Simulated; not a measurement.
# Polymorphs of La2Hf2O

These are results of DFT PBE, scalar-relativistic, plane waves, PAW, not measurements. All cells share a 420 eV cutoff and Γ-centred k meshes spaced at most about 0.3 Å⁻¹ (about 0.25 or finer for metals, 2π included). No spin polarisation.

The zero of energy is the elements' standard structures at the same level (O₂ as a molecule); no fitted shifts are applied.

Temperature and zero-point effects are left out. Larger cells and other orderings weren't all tried, so the list isn't exhaustive. For metals, differences of a few meV/atom aren't resolved. These runs have no spin–orbit coupling, which can matter for Hf.

Invented guesses were relaxed alike, and ends that match in structure were merged. ΔE counts from the first row. Coordination counts Hf or La atoms around O (for each partner element, those within 1.25 times its shortest distance or 1.15 times the sum of covalent radii, where it is the nearest in units of that sum or under 1.3). The ends were matched against large subsets of the Crystallography Open Database and the Materials Project, so a missing match doesn't prove that a structure is unreported.

| # | reached from | type and space group | atoms | Å³/atom | coordination | ΔE (meV/atom) | gap on mesh (eV) | in databases |
| --- | --- | --- | --- | --- | --- | --- | --- | --- |
| 1 | random cell | P4/mmm (No. 123) | 5 | 22.3 | O 6 | 0 | 0.00 | no match |
| 2 | Ho2SeO2 type (P-3m1) | P-3m1 (No. 164) | 5 | 24.0 | O 6 | 7 | 0.00 | no match |
| 3 | Tm2Ni2Pb type (Cmmm) | Cmmm (No. 65) | 5 | 29.0 | O 2 | 311 | 0.00 | no match |
| 4 | random cell | I4/mmm (No. 139) | 5 | 28.2 | O 4 | 805 | 0.00 | no match |
| 5 | random cell | I4/mmm (No. 139) | 5 | 30.5 | O 2 | 1213 | 0.00 | no match |

The lowest: Space group P4/mmm (No. 123), tetragonal, a = 4.542 Å, c = 5.415 Å. Around La on its first site lie 4 La at 3.21 Å, 8 Hf at 3.53 Å, 8 O at 4.20 Å and 4 La at 4.54 Å; La on its second site has 2 O at 2.71 Å, 4 La at 3.21 Å, 8 Hf at 3.53 Å and 4 La at 4.54 Å; around Hf lie 2 O at 2.27 Å, 4 Hf at 3.21 Å and 8 La at 3.53 Å; O is surrounded by 4 Hf at 2.27 Å and 2 La at 2.71 Å. Its energy over the elements is −0.83 eV/atom. It lies below the elements, which doesn't yet make it stable against other compounds or structures. An observed structure of this formula, if there is one, may be missing.

```cif
data_structure
_symmetry_space_group_name_H-M 'P4/mmm'
_symmetry_Int_Tables_number 123
_cell_length_a 4.5420
_cell_length_b 4.5420
_cell_length_c 5.4150
_cell_angle_alpha 90.000
_cell_angle_beta 90.000
_cell_angle_gamma 90.000
_cell_volume 111.71
loop_
_atom_site_label
_atom_site_type_symbol
_atom_site_symmetry_multiplicity
_atom_site_Wyckoff_symbol
_atom_site_fract_x
_atom_site_fract_y
_atom_site_fract_z
_atom_site_occupancy
La1 La 1 a 0.00000 0.00000 0.00000 1
La2 La 1 c 0.50000 0.50000 0.00000 1
Hf1 Hf 2 e 0.00000 0.50000 0.50000 1
O1 O 1 d 0.50000 0.50000 0.50000 1
```

The second: Space group P-3m1 (No. 164), trigonal, a = 3.490 Å, c = 11.385 Å. La is surrounded by 3 O at 2.54 Å, 9 La at 3.49–3.69 Å and 3 Hf at 3.62 Å; Hf has 3 Hf at 3.04 Å, 6 Hf at 3.49 Å and 3 La at 3.62 Å; around O lie 6 La at 2.54 Å. Counting Hf or La atoms around O, the first and the second both have O 6. Shaken at random and relaxed again, row 2 came back. Cells without such a test can be saddle points.

```yaml
crystal:
  lattice:
    - [3.49018, 0.00000, 0.00000]
    - [-1.74509, 3.02259, 0.00000]
    - [0.00000, 0.00000, 11.38468]
  atoms:
    - { symbol: La, position: [0.33333, 0.66667, 0.13550] }
    - { symbol: La, position: [0.66667, 0.33333, 0.86450] }
    - { symbol: Hf, position: [0.33333, 0.66667, 0.60025] }
    - { symbol: Hf, position: [0.66667, 0.33333, 0.39975] }
    - { symbol: O, position: [0.00000, 0.00000, 0.00000] }
```

Some types were kept out of the candidates beforehand, so the set may lack a known form.
